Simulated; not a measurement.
Level of theory: DFT PBE, scalar-relativistic, plane waves, PAW. Cutoff 420 eV, Γ-centred meshes of about 0.25 Å⁻¹ or finer for metals and 0.3 Å⁻¹ for insulators (2π included), Gaussian smearing. No spin polarisation.

All energies are static (0 K, no zero-point motion).

Two relaxed structures of Ta₄In₃:

A.

```
CELL_PARAMETERS angstrom
0.00000 2.44631 17.78258
1.70043 0.00000 17.78258
1.70043 2.44631 0.00000
ATOMIC_POSITIONS crystal
Ta 0.15589 0.15589 0.84411
Ta 0.84411 0.84411 0.15589
Ta 0.28208 0.28208 0.71792
Ta 0.71792 0.71792 0.28208
In 0.00000 0.00000 0.00000
In 0.58527 0.58527 0.41473
In 0.41473 0.41473 0.58527
```

B.

```
CELL_PARAMETERS angstrom
-1.63248 1.63248 14.33553
1.63248 -1.63248 14.33553
1.63248 1.63248 -14.33553
ATOMIC_POSITIONS crystal
Ta 0.83659 0.83659 0.00000
Ta 0.27829 0.27829 0.00000
Ta 0.16341 0.16341 0.00000
Ta 0.72171 0.72171 0.00000
In 0.59396 0.59396 0.00000
In 0.40604 0.40604 0.00000
In 0.00000 0.00000 0.00000
```

**Question.** Which is lower in energy, and by how much?

**Answer.** A is lower, by 8 meV/atom. A has space group Fmmm (No. 69), 21.1 Å³/atom and no gap on its mesh; B has space group I4/mmm (No. 139), 21.8 Å³/atom and no gap. Counting all near atoms (those within 1.25 times the shortest distance at each site; a plus sign parts nearer from farther groups; a slash parts the counts of unlike sites), A has Ta 12/8+6, In 4+6/6+6 and B has Ta 13/8+5, In 12/13. The denser one is the lower, and pressure would at first widen the difference. Even the lower one lies +0.14 eV/atom against the reference forms of the elements (uncorrected), so neither is stable at this level. Both come from trial cells of a structure search.

For metals, differences of a few meV/atom aren't resolved. Spin–orbit coupling, which can matter for Ta, is left out. Cells relaxed within their symmetry can be saddle points.

Of two of the runs behind this (PBE cell relaxation; inputs of 7 atoms), the shorter needed 8.5 min of wall time and the longer 19 min, on one thread of Intel Xeon Platinum 8375C (Ice Lake). Launch command: `dft run input.yaml --threads 1 --pin off --max-ram 2560MiB --backend cpu --events-out ev --progress --plain --runs-dir out`. The hosts were shared, and the program was a development build.
